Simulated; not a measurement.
Is this In₂GaAs₃ structure a true minimum?

It was reached by relaxing an invented guess, and it needn't be the stable form of this composition.

Method: DFT PBE, scalar-relativistic, plane waves, PAW. Cutoff 420 eV; k points 12×12×2 on the computed 12-atom cell (Γ-centred); Gaussian smearing, width 0.10 eV; no spin polarisation.

The cell below (12 atoms, space group P6_3mc (No. 186)) is relaxed within its symmetry.

```
CELL_PARAMETERS angstrom
4.26127 0.00000 0.00000
-2.13063 3.69036 0.00000
0.00000 0.00000 21.09332
ATOMIC_POSITIONS crystal
In 0.33333 0.66667 0.33080
In 0.33333 0.66667 0.00303
In 0.66667 0.33333 0.50303
In 0.66667 0.33333 0.83080
Ga 0.33333 0.66667 0.66685
Ga 0.66667 0.33333 0.16685
As 0.33333 0.66667 0.13045
As 0.33333 0.66667 0.45747
As 0.33333 0.66667 0.78540
As 0.66667 0.33333 0.28540
As 0.66667 0.33333 0.63045
As 0.66667 0.33333 0.95747
```

For the test it was strained at random (σ = 1.5 % a component), the atoms were moved at random (σ = 0.05 Å), and all was relaxed again on a coarse 6×6×1 mesh (in the run’s order of axes) with 0.20 eV smearing, with no symmetry imposed.

**Question.** What happens?

**Answer.** It returns, within 1 meV/atom of the unmoved cell on that mesh and with the same symmetry when read at 0.1 Å (Cmc2_1 at 0.01 Å, so small strains and shifts remain). No instability shows in this cell; modes of other wave vectors, which need another repeat, aren't tested.

Wall times with 12 atoms in the input, where recorded: PBE single point, 6 s; PBE cell relaxation (2 runs), 1.7 to 1.8 min each. They ran on 4 threads of Arm Neoverse V2. Launch command: `dft run input.yaml --threads 4 --pin off --max-ram 8192MiB --backend cpu --events-out ev --progress --plain --runs-dir out`. The times give a sense of scale, and aren't a controlled comparison. The hosts were shared, so the times are rough. The program was a development build.
